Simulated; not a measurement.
Input and command of a plane-wave DFT calculation:

```yaml
crystal:
  lattice:
    - [0.0, 4.3516807474, 4.3516807474]
    - [4.3516807474, 0.0, 4.3516807474]
    - [4.3516807474, 4.3516807474, 0.0]
  atoms:
    - { symbol: Ni, position: [0.5, 0.5, 0.5], spin: 2.0 }
    - { symbol: Ni, position: [0.75, 0.75, 0.75], spin: 2.0 }
    - { symbol: Sn, position: [0.625, 0.625, 0.625] }
    - { symbol: Sn, position: [0.125, 0.625, 0.625] }
    - { symbol: Sn, position: [0.625, 0.625, 0.125] }
    - { symbol: Sn, position: [0.625, 0.125, 0.625] }
basis:
  ecutwfc: 420
kpoints:
  mp_grid: { grid: [4, 4, 4] }
hamiltonian:
  xc: pbe
scf:
  occupations: { method: gaussian, width: 0.1 }
  lower_state_search: "off"
output:
  forces: true
  stress: true
  eigenvalues: true
  populations: true
magnetization:
  spin_polarized: true
```

```bash
dft run input.yaml --threads 1 --pin off --max-ram 2560MiB --backend cpu --events-out ev --progress --plain --runs-dir out
```

Processor: Intel(R) Xeon(R) 6975P-C (Granite Rapids), 1 thread, on a host shared with other jobs.

Problem. How long does it run, and how much memory does it take?

Solution. About 8.8 s on 1 thread of Intel(R) Xeon(R) 6975P-C (Granite Rapids), on a shared host, peak memory 0.57 GiB. It solves 58 bands at 8 k points (the mesh reduced by the symmetry that the task leaves, which can be less than the crystal's) with about 3215 plane waves, in 13 SCF iterations.
